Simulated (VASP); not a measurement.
VASP 6.6.1 run: RbH

INCAR

```
LASPH = .TRUE.
SIGMA = 0.02
NSW = 0
IVDW = 21
LCHARG = .FALSE.
EDIFF = 1E-5
ENCUT = 520
LREAL = .FALSE.
ISMEAR = -1
ISIF = 2
NELM = 120
GGA = PE
PREC = Single
LWAVE = .FALSE.
NBANDS = 12
IBRION = -1
```

KPOINTS

```
KPOINTS created by Atomic Simulation Environment
0
Gamma
8 8 8
0 0 0
```

POSCAR

```
Rb H
 1.0000000000000000
     0.0000000000000000    2.9871106637999998    2.9871106637999998
     2.9871106637999998    0.0000000000000000    2.9871106637999998
     2.9871106637999998    2.9871106637999998    0.0000000000000000
 Rb  H
   1   1
Cartesian
  0.0000000000000000  0.0000000000000000  0.0000000000000000
  2.9871106637999998  2.9871106637999998  2.9871106637999998
```

The recommended PBE PAW datasets give the neutral cell 10 valence electrons.

Command

```
mpirun -np 1 vasp_std
```

How does this run end, and what does it give?

It converged. Results: gap between bands v and c on the k mesh 2.90 eV; least direct gap on the k mesh 2.90 eV; pressure -2.2 GPa. Band v is the last that the valence electrons fill when counted band by band, and c is the next.

OSZICAR

```
N       E                     dE             d eps       ncg     rms          rms(c)
DAV:   1     0.330997642882E+02    0.33100E+02   -0.45217E+03   696   0.718E+02
DAV:   2    -0.347356617369E+01   -0.36573E+02   -0.35626E+02   828   0.129E+02
DAV:   3    -0.531047772112E+01   -0.18369E+01   -0.18329E+01   964   0.259E+01
DAV:   4    -0.536513294278E+01   -0.54655E-01   -0.54641E-01   940   0.364E+00
DAV:   5    -0.536666287965E+01   -0.15299E-02   -0.15299E-02   988   0.407E-01    0.414E+00
DAV:   6    -0.474753201752E+01    0.61913E+00   -0.48923E-01   796   0.263E+00    0.225E+00
DAV:   7    -0.461664482371E+01    0.13089E+00   -0.49025E-01   796   0.252E+00    0.131E+00
DAV:   8    -0.463893015250E+01   -0.22285E-01   -0.60516E-02   780   0.109E+00    0.434E-01
DAV:   9    -0.463614736826E+01    0.27828E-02   -0.39678E-03   840   0.295E-01    0.227E-01
DAV:  10    -0.463629134867E+01   -0.14398E-03   -0.16980E-03   836   0.184E-01    0.315E-02
DAV:  11    -0.463635097032E+01   -0.59622E-04   -0.16996E-04   812   0.557E-02    0.269E-02
DAV:  12    -0.463635330945E+01   -0.23391E-05   -0.13175E-05   852   0.199E-02
   1 F= -.52025802E+01 E0= -.52025802E+01  d E =-.310990E-10
```

On sound settings PBE gives a gap of 2.90 eV on its mesh and a pressure of 0.5 GPa for the intended cell.

Cost: the VASP run behind this (2 atoms in its input) took 32 s of wall time on one MPI rank of Intel Xeon Platinum 8488C. The host was shared with other jobs.
